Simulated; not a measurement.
# 4 guesses for AlB₂Ru₂ and where they end

Theory: DFT PBE, scalar-relativistic, plane waves, PAW. All cells share a 420 eV cutoff and Γ-centred k meshes spaced at most about 0.3 Å⁻¹ (about 0.25 or finer for metals, 2π included). No spin polarisation in the final relaxations.

Each guess was relaxed in cell and atoms at zero pressure, within the symmetry of its start. Temperature and zero-point effects are left out. Coordination counts B atoms around Al and Ru (those within 1.25 times the shortest such distance or 1.15 times the sum of covalent radii, 1.27 where that leaves under three; a plus sign parts nearer from farther groups; the shortest distance is added where it exceeds 1.18 times the sum of covalent radii; a slash parts the counts of unlike sites).

```json
{"guess": "1", "made from": "random cell", "start group": "P6mm", "V start (Å³/atom)": "12.7", "end group": "P6mm", "V end (Å³/atom)": "11.8", "coordination at the end": "Al 6, Ru 6/12+12 from 4.3 Å", "gap on mesh (eV)": "0", "E over the lowest end (meV/atom)": "499"}
{"guess": "2", "made from": "TbAl2Si2 type", "start group": "P-3m1", "V start (Å³/atom)": "13.2", "end group": "P-3m1", "V end (Å³/atom)": "11.4", "coordination at the end": "Al 6 from 2.4 Å, Ru 4+1", "gap on mesh (eV)": "0", "E over the lowest end (meV/atom)": "4"}
{"guess": "3", "made from": "Sr2ZnP2 type", "start group": "P-6m2", "V start (Å³/atom)": "13.1", "end group": "?", "V end (Å³/atom)": "?", "coordination at the end": "?", "gap on mesh (eV)": "?", "E over the lowest end (meV/atom)": "?"}
{"guess": "4", "made from": "SmGa2Pd2 type", "start group": "I4/mmm", "V start (Å³/atom)": "11.4", "end group": "I4/mmm", "V end (Å³/atom)": "11.5", "coordination at the end": "Al 8+2 from 2.8 Å, Ru 4", "gap on mesh (eV)": "0", "E over the lowest end (meV/atom)": "0"}
```

Guess 3 as it starts:

```
Al B Ru
1.0
     3.37304    0.00000    0.00000
    -1.68652    2.92114    0.00000
     0.00000    0.00000    6.67259
Al B Ru
1 2 2
Direct
  0.66667 0.33333 0.00000
  0.66667 0.33333 0.50000
  0.33333 0.66667 0.00000
  0.00000 0.00000 0.70368
  0.00000 0.00000 0.29632
```

Question: Fill in the missing row: what does this guess relax into, and where does it rank?

Answer: It ends in space group P-6m2 (No. 187), with a = 3.543 Å, c = 5.327 Å, 11.6 Å³/atom and no gap. It lies 0.43 eV/atom over the lowest end, above guess 2 and below guess 1. Counting B atoms around Al and Ru, this end has Al 3, Ru 6 and the lowest (guess 4) has Al 8+2 from 2.8 Å, Ru 4. The lowest (guess 4) holds B–B pairs (shortest 1.75 Å); in this end the shortest B–B distance is 3.36 Å.

```
Al B Ru
1.0
     3.54333    0.00000    0.00000
    -1.77166    3.06861    0.00000
     0.00000    0.00000    5.32668
Al B Ru
1 2 2
Direct
  0.66667 0.33333 0.00000
  0.66667 0.33333 0.50000
  0.33333 0.66667 0.00000
  0.00000 0.00000 0.73653
  0.00000 0.00000 0.26347
```

Energies over the elements count from the elements' standard structures at the same level, with no fitted energy shifts.

Question: Is the lowest end bound against the elements?

Answer: Yes: its formation energy is −0.13 eV/atom. Whether it is stable depends on the other phases of the system, which aren't compared here.

The k mesh leaves some 4 meV/atom of noise in the energy of each metallic cell. Cells relaxed within their symmetry can be saddle points. A lower structure may well exist outside this small set. Some structure types and database cells were kept out of the candidates from the start, so a known form may be missing.

Time and hardware: 4 of the runs behind this (PBE cell relaxation; inputs of 5 atoms) took 2.1 to 3.5 min of wall time each, on one thread of Intel Xeon at 2.5 GHz (Skylake/Cascade Lake). Launch command: `dft run input.yaml --threads 1 --pin off --max-ram 2560MiB --backend cpu --events-out ev --progress --plain --runs-dir out`. The hosts were shared, and the program was a development build.
